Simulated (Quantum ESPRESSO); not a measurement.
Input of a Quantum ESPRESSO 7.5 run:

File pw.in:

```
&CONTROL
  calculation = 'vc-relax'
  prefix = 'pwscf'
  outdir = './tmp'
  pseudo_dir = './pseudo'
  tprnfor = .true.
  tstress = .true.
  disk_io = 'low'
  nstep = 40
  forc_conv_thr = 0.0004
  etot_conv_thr = 1d-05
/
&SYSTEM
  ibrav = 0
  nat = 2
  ntyp = 2
  ecutwfc = 58
  nbnd = 10
  occupations = 'smearing'
  smearing = 'fd'
  degauss = 0.00367493
/
&ELECTRONS
  conv_thr = 4d-10
  electron_maxstep = 120
  mixing_beta = 0.5
/
&IONS
  ion_dynamics = 'bfgs'
/
&CELL
  cell_dynamics = 'bfgs'
  press = 0
  press_conv_thr = 0.3
/
ATOMIC_SPECIES
Al    26.9815 Al.upf
Cl    35.4500 Cl.upf
CELL_PARAMETERS angstrom
   0.0000000000    2.8486347600    2.8486347600
   2.8486347600    0.0000000000    2.8486347600
   2.8486347600    2.8486347600    0.0000000000
ATOMIC_POSITIONS angstrom
Al     2.8486347600    2.8486347600    2.8486347600
Cl     0.0000000000    0.0000000000    0.0000000000
K_POINTS automatic
8 8 8 0 0 0
```

Potentials or basis: PseudoDojo 0.5 SR PBE standard.

The run is started by

```console
$ OMP_NUM_THREADS=1 pw.x -in pw.in > pw.out
```

Predict the band gap on the k mesh.

0.60 eV, direct.

Estimate the relaxed volume.

28.17 Å³/atom.

Estimate the space group after relaxing (to 0.05 Å).

Fm-3m (No. 225).

Predict the relaxed cell.

a = 4.303 Å, b = 4.303 Å, c = 4.303 Å, α = 60.00°, β = 60.00°, γ = 60.00°.

Step by step:
| step | energy change (eV) | largest force (eV/Å) | pressure (GPa) | volume (Å³) |
| --- | --- | --- | --- | --- |
| 1 | 0.0000 | 0.0000 | 5.61 | 46.23 |
| 2 | -0.0422 | 0.0000 | 4.54 | 47.57 |
| 3 | -0.0797 | 0.0000 | 3.50 | 49.07 |
| 4 | -0.1206 | 0.0000 | 2.23 | 51.37 |
| 5 | -0.1511 | 0.0000 | 0.54 | 54.97 |
| 6 | -0.1533 | 0.0000 | 0.04 | 56.22 |
| 7 | -0.1533 | 0.0000 | 0.00 | 56.33 |

Caveat: the volume moved by over 15 % at a fixed basis, so the end points are rough. PBE gaps usually lie below the measured ones, often by a third to a half.

Timing: the PBE cell relaxation behind this (2 atoms in its input) took 2.7 min of wall time on one thread of Arm Neoverse N1. The host was shared with other jobs.
